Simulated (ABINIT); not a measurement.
Set up this calculation in ABINIT 10.8.3 (patched build), as the native input.

| Quantity | Value |
| --- | --- |
| Task | single point |
| Functional | PBE |
| Potentials or basis | JTH PAW PBE v2.0 |
| Cutoff | 408 eV |
| k mesh | 9 × 9 × 9 |
| Occupations | fermi-dirac, width 0.05 eV |
| Spin | collinear spin, ferromagnetic start |
| Starting moments | [2.0, 0.0] μB |
| Fine-grid cutoff | 816.342 eV |

Crystal: VAs.

```
CELL_PARAMETERS angstrom
3.06811 0.00000 0.00000
0.00000 3.06811 0.00000
0.00000 0.00000 3.06811
ATOMIC_POSITIONS crystal
V 0.00000 0.00000 0.00000
As 0.50000 0.50000 0.50000
```

The cell was built by a generator and needn't be a form met in nature.

These files were run (other wordings do the same):

run.abi

```
pp_dirpath "./"
pseudos "V.GGA_PBE-JTH.xml, As.GGA_PBE-JTH.xml"

acell 3*1.0
rprim
     5.7978876202     0.0000000000     0.0000000000
     0.0000000000     5.7978876202     0.0000000000
     0.0000000000     0.0000000000     5.7978876202
ntypat 2
znucl 23 33
natom 2
typat 1 2
xred
     0.0000000000     0.0000000000     0.0000000000
     0.5000000000     0.5000000000     0.5000000000

ecut 15.0
pawecutdg 30.0
pawxcdev 0

kptopt 1
ngkpt 9 9 9
nshiftk 1
shiftk 0.0 0.0 0.0

ixc 11

nband 19
occopt 3
tsmear 0.00183747

nsppol 2
spinat
     0.0000000000     0.0000000000     2.0000000000
     0.0000000000     0.0000000000     0.0000000000

nstep 100
tolvrs 1.0e-9

iomode 3
prtwf 0
prtden 0
prteig 0
prtebands 0
enunit 1
```

Potentials or basis: JTH PAW PBE v2.0.

Run with:

```console
$ abinit run.abi > log 2>&1
```

It gave:

| Item | Value |
| --- | --- |
| Pressure | 0.3 GPa |
| Band gap on the k mesh | none (metal or under the smearing width) |
| Net moment | 0.00 μB per cell |
| Valence electrons inside the program's atomic spheres | V 11.16; As 12.74 |

Wall time 45 s on 1 thread of Arm Neoverse V1, with other jobs on the host, peak memory 0.12 GiB.
